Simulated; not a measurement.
input.yaml

```yaml
crystal:
  lattice:
    - [0.0, 1.7248480289, 1.7248480289]
    - [1.7248480289, 0.0, 1.7248480289]
    - [1.7248480289, 1.7248480289, 0.0]
  atoms:
    - { symbol: Fe, position: [0.0, 0.0, 0.0] }
hamiltonian:
  xc: blyp
  pseudopotentials:
    kind: paw
    paw:
      Fe: "pseudopotentials/Fe.paw"
basis:
  ecutwfc: 420
  fft_grid_basis: typed
kpoints:
  mp_grid: { grid: [17, 17, 17], shift: [0, 0, 0] }
magnetization:
  spin_polarized: false
scf:
  occupations: { method: fermi_dirac, width: 0.1 }
  lower_state_search: "off"
output:
  stress: true
```

Output

```
Engine: dft, x86_64-unknown-linux-gnu
Pseudopotentials: kind: paw
Pseudopotential: Fe, paw, valence charge 16, recommended cutoff 420 eV (normal) 
Functional definition: BLYP
  parameter beta = 0.0042
  parameter a = 0.04918
  parameter b = 0.132
  parameter c = 0.2533
  parameter d = 0.349
  exchange = b88_x(beta = beta)
  correlation = lyp_c(a = a, b = b, c = c, d = d)
Crystal: 1 atoms, lattice volume = 10.263 Å³
Basis set: ecut = 420 eV, 181 PW (Γ), exchange–correlation on 36×36×36 points (8 copies of the dense FFT grid, shifted against one another)
Bands: 12, of which v1, the nominal top of the filled ones, is band 8 counted from 1 (7 counted from 0)
Symmetry: 48 space group operations
Space group: Fm-3m (ITA 225), of the structure as read, at distance tolerance 2.2e-5 Å
k-points: 165 of 4913
Non-local potential: Fe, projectors of the file, l = 0: 3, l = 1: 2, l = 2: 3, l = 3: 1
PAW form: soft (Blöchl's): semilocal exchange-correlation on the pseudo side does not see the compensation charge
PAW frozen core: Fe, regenerated for the run's functional, and the local potential with it (the file was generated under x = pbe(κ = 0.804, μ = 0.2195149727645171), c = pbe(β = 0.06672455060314922))
PAW one-centre angular grid: Fe, 590 points (default); XC on 64 Gauss nodes
Initial density: superposition of atomic densities (neutral atoms: chi_scale 0, normalization atom), corrected by the library's trained network
Initial wavefunctions: pseudopotential atomic-orbital guess
Functional: x = b88, c = lyp
SCF iter   1: F=—  HF=-4488.003415 eV  |F-HF|=—  |Δ(HF+E_count)|=         —  Δρ=3.03e-2  dr2=6.68e-2  ethr=1.77e-3  ⟨swp⟩=4.8  Hψ=10288  notcnv=0
SCF iter   2: F=—  HF=-4487.989471 eV  |F-HF|=—  |Δ(HF+E_count)|=   1.39e-2  Δρ=4.62e-3  dr2=1.69e-3  ethr=4.17e-4  ⟨swp⟩=2.0  Hψ=3754  notcnv=0
SCF iter   3: F=—  HF=-4487.989271 eV  |F-HF|=—  |Δ(HF+E_count)|=   2.00e-4  Δρ=1.63e-3  dr2=2.00e-4  ethr=1.06e-5  ⟨swp⟩=1.0  Hψ=1980  notcnv=0
SCF iter   4: F=—  HF=-4487.989261 eV  |F-HF|=—  |Δ(HF+E_count)|=   9.91e-6  Δρ=9.50e-5  dr2=3.94e-7  ethr=1.25e-6  ⟨swp⟩=1.1  Hψ=2034  notcnv=0
SCF iter   5: F=—  HF=-4487.989263 eV  |F-HF|=—  |Δ(HF+E_count)|=   2.25e-6  Δρ=2.48e-5  dr2=1.52e-8  ethr=2.46e-9  ⟨swp⟩=2.1  Hψ=3182  notcnv=0
SCF iter   6: F=-4487.989263 eV  HF=-4487.989263 eV  |F-HF|=2.82e-10  |Δ(HF+E_count)|=   2.41e-8  Δρ=1.20e-6  dr2=5.47e-11  ethr=9.51e-11  ⟨swp⟩=2.7  Hψ=6726  notcnv=0
SCF 1 converged in 6 iterations: F = -4487.989263 eV  dr2 = 5.47e-11
SCF converged after 6 iterations
Free energy (F): -4487.989263 eV
Harris-Foulkes:  -4487.989263 eV  (|F-HF|=2.82e-10)
Internal energy: -4487.930240 eV  (E = F + TS)
E sigma→0 (E₀):  -4487.959751 eV
Entropy (-TS):   -0.059024 eV (-59.024 meV/atom)
Fermi energy:    21.320709 eV
--- Per-component energies (eV) ---
  E_band       = -169.963676
  E_kinetic    = 355.844221
  E_local      = -1937.866083  (includes V_loc(G=0)·N_el)
  E_nonlocal   = 212.708280
  E_hartree    = 822.758324
  E_xc         = -117.556102
  E_vxc        = -151.163832  (∫ρ·V_xc dr)
  E_paw        = -1374.161694  (= ΣΔE_a)
  E_vpaw       = -295.004041  (= ΣTr[D̂ρ^β])
  E_aug_tail   = 0.000773  (compensation charges beyond the density's cutoff)
  E_ewald      = -2449.667906
  E_core_change = 0.009949  (= ΣΔE_core)
  E_smearing   = -0.059024  (= −TS)
  E_closure    = 0.000000  (closes the sum)
  Σ components = -4487.989263   (vs F -4487.989263, Δ=0.00e0)
--- Stress (GPa, compression-positive) ---
       11.394535       0.000000       0.000000
        0.000000      11.394535       0.000000
        0.000000      -0.000000      11.394535
  P = ⅓ Tr σ = 11.3945 GPa (113.945 kbar)
```

Cost: the BLYP equation of state behind this took 1.1 s of wall time on 2 threads (processor not recorded). The program was a development build.
